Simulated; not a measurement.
## Polymorphs of Te₃MoF

Theory: DFT PBE, scalar-relativistic, plane waves, PAW. Settings: cutoff 420 eV, Γ-centred meshes spaced at most about 0.3 Å⁻¹, and about 0.25 Å⁻¹ or finer for metals (2π included), Gaussian smearing. Spin is collinear in cells that carry moments; the others ran without spin or lost their moments.

The zero of energy is the elements' standard structures at the same level (F₂ as a molecule); no fitted shifts are applied.

All energies are static (0 K, no zero-point motion). The comparison covers the computed candidates alone. Spin–orbit coupling, which can matter for Te, is left out. The reference form of Te is held partly by dispersion forces, which this level lacks. The magnetic state reached may not be the lowest.

Invented guesses were relaxed alike, and ends that match in structure, energy and magnetic state were merged. ΔE counts from the first row. Coordination counts F or Te atoms around Mo (for each partner element, those within 1.25 times its shortest distance or 1.15 times the sum of covalent radii, where it is the nearest in units of that sum or under 1.3; the shortest distance is added where it is long for a bond). The ends were matched against large subsets of the Crystallography Open Database and the Materials Project, so a missing match doesn't prove that a structure is unreported.

| # | reached from | type and space group | atoms | Å³/atom | coordination | ΔE (meV/atom) | gap on mesh (eV) | moments | in databases |
| --- | --- | --- | --- | --- | --- | --- | --- | --- | --- |
| 1 | random cell | P4/mmm (No. 123) | 5 | 28.4 | Mo 6 | 0 | 0.00 | parallel, 1.6 μB | no match |
| 2 | PrAlO3 type (Pm-3m) | antiperovskite, Pm-3m (No. 221) | 5 | 28.8 | Mo 6 | 404 | 0.00 | none | no match |
| 3 | TaAgO3 type (Pm-3m) | antiperovskite, Pm-3m (No. 221) | 5 | 24.8 | Mo 12 from 3.5 Å | 929 | 0.00 | parallel, 3.6 μB | no match |
| 4 | random cell | P4/mmm (No. 123) | 5 | 37.2 | Mo 2 | 1049 | 0.00 | parallel, 3.1 μB | no match |

The lowest: Space group P4/mmm (No. 123), tetragonal, a = 5.878 Å, c = 4.108 Å. Around Te on a site of symmetry mmm lie 2 Mo at 2.94 Å and 2 Te at 2.94 Å; Te on a site of symmetry 4/mmm has 4 Te at 2.94 Å; Mo has 2 F at 2.05 Å and 4 Te at 2.94 Å; F is surrounded by 2 Mo at 2.05 Å. Its energy over the elements is −0.28 eV/atom. A negative formation energy is needed for stability but isn't enough: competing phases decide. An observed structure of this formula, if there is one, may be missing.

```cif
data_structure
_symmetry_space_group_name_H-M 'P4/mmm'
_symmetry_Int_Tables_number 123
_cell_length_a 5.8777
_cell_length_b 5.8777
_cell_length_c 4.1077
_cell_angle_alpha 90.000
_cell_angle_beta 90.000
_cell_angle_gamma 90.000
_cell_volume 141.91
loop_
_atom_site_label
_atom_site_type_symbol
_atom_site_symmetry_multiplicity
_atom_site_Wyckoff_symbol
_atom_site_fract_x
_atom_site_fract_y
_atom_site_fract_z
_atom_site_occupancy
Te1 Te 2 f 0.50000 0.00000 0.00000 1
Te2 Te 1 a 0.00000 0.00000 0.00000 1
Mo1 Mo 1 c 0.50000 0.50000 0.00000 1
F1 F 1 d 0.50000 0.50000 0.50000 1
```

The second: Space group Pm-3m (No. 221), cubic, a = 5.243 Å. Te has 2 Mo at 2.62 Å, 4 F at 3.71 Å and 8 Te at 3.71 Å; Mo is surrounded by 6 Te at 2.62 Å; around F lie 12 Te at 3.71 Å (long contacts). Counting F or Te atoms around Mo, the first and the second both have Mo 6. The first holds Te–Te nets (shortest 2.94 Å); in the second the shortest Te–Te distance is 3.71 Å. Cells relaxed within their symmetry can be saddle points. Some candidate types were left out of the draw beforehand, so a known form may be missing.
